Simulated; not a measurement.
**SnO (GeS-type puckered monolayer): the band gap by level of theory**

All numbers come from an electronic-structure code. The cell comes from a prototype generator: it can be a known phase or a hypothetical one. No magnetic order is allowed.

Structure: SnO (GeS-type puckered monolayer) (no longer in that coordination), at its r2SCAN minimum. In-plane lattice: a = 3.787 Å, b = 3.759 Å, γ = 90.0°; thickness between the outer nuclei 2.34 Å. Sn has 4 O at 2.22 Å; O has 4 Sn at 2.22 Å.

```
CELL_PARAMETERS angstrom
3.78701 0.00000 0.00000
0.00000 3.75883 0.00000
0.00000 0.00000 27.70452
ATOMIC_POSITIONS crystal
Sn 0.30000 0.00000 0.38518
O 0.30000 0.50000 0.34264
Sn 0.80000 0.50000 0.30063
O 0.80000 0.00000 0.34317
```
Two periodic directions, a and b.

Relaxed lattice by functional, symmetry kept:
```tsv
functional	k mesh	a (Å)	b (Å)	thickness (Å)
PBE	6×8×1	4.051	3.652	2.34
r2SCAN	6×6×1	3.787	3.759	2.34
PBEsol	6×6×1	4.009	3.558	2.33
LDA	6×6×1	3.929	3.539	2.33
HSE06	4×4×1	3.792	3.764	2.33
```

Band edges at fixed r2SCAN geometry:
```json
{"level": "LDA", "k mesh": "8×8×1", "gap (eV)": "2.97", "kind": "indirect", "edges": "(1/6, 0.219, 0) → (3/8, 3/8, 0)", "least direct gap (eV)": "3.13"}
{"level": "PBE+SOC", "k mesh": "8×8×1", "gap (eV)": "3.07", "kind": "indirect", "edges": "(1/6, 0.219, 0) → (0.380, 0.385, 0)", "least direct gap (eV)": "3.31"}
{"level": "r2SCAN", "k mesh": "8×8×1", "gap (eV)": "3.44", "kind": "indirect", "edges": "(1/6, 0.219, 0) → (3/8, 3/8, 0)", "least direct gap (eV)": "3.71"}
{"level": "HSE06", "k mesh": "6×6×1", "gap (eV)": "3.99", "kind": "indirect", "edges": "(1/6, 0.219, 0) → (0.380, 0.385, 0)", "least direct gap (eV)": "4.20"}
{"level": "HSE06+SOC", "k mesh": "4×4×1", "gap (eV)": "3.98", "kind": "indirect", "edges": "(1/6, 0.219, 0) → (0.380, 0.385, 0)", "least direct gap (eV)": "4.27"}
{"level": "PBE0", "k mesh": "6×6×1", "gap (eV)": "4.71", "kind": "indirect", "edges": "(1/6, 0.219, 0) → (0.380, 0.385, 0)", "least direct gap (eV)": "4.92"}
{"level": "r2SCAN0", "k mesh": "6×6×1", "gap (eV)": "4.96", "kind": "indirect", "edges": "(1/6, 0.219, 0) → (0.380, 0.385, 0)", "least direct gap (eV)": "5.15"}
```
Wave cutoffs: 420 eV, 500 eV (r2SCAN, r2SCAN0).
Points off the special ones are mesh points or PBE's searched band edges, reused at the other levels. PBE's own run along the path (3.08 eV) came before the search for the edges and missed one, so it isn't listed. Set aside, since their points miss a band edge that the other levels read or their mesh is too coarse: Hartree-Fock.

The HSE06 gap is indirect, 3.99 eV (k = (1/6, 0.219, 0) to k = (0.380, 0.385, 0)), below the direct gap of 4.20 eV at k = (1/3, 1/3, 0).

Among these functionals the gap stays indirect.

Only the levels marked +SOC include spin-orbit coupling.

Coordinates of k points refer to the reciprocal vectors of the primitive cell of the runs.

The meshes of the hybrids are coarse, so their gaps aren't converged to the digits shown.

Timing: 13 timed runs behind this (inputs of 4 atoms) took 7.7 s to 2.7 min of wall time each (median 86 s), on 2 threads of AMD EPYC 7R13 (Zen 3), plus one NVIDIA H100 GPU for 10 of the runs. For example: LDA single point, 7.7 s on 2 threads; r2SCAN single point, 18 s on 2 threads; HSE06 relaxation, 85 s on one NVIDIA H100 GPU, with 2 threads; PBEsol relaxation, 92 s on one NVIDIA H100 GPU, with 2 threads; PBE relaxation, 2.4 min on one NVIDIA H100 GPU, with 2 threads; PBE0 single point, 2.7 min on one NVIDIA H100 GPU, with 2 threads. Each time covers all that its run computed. The hosts were shared, and the program was a development build.
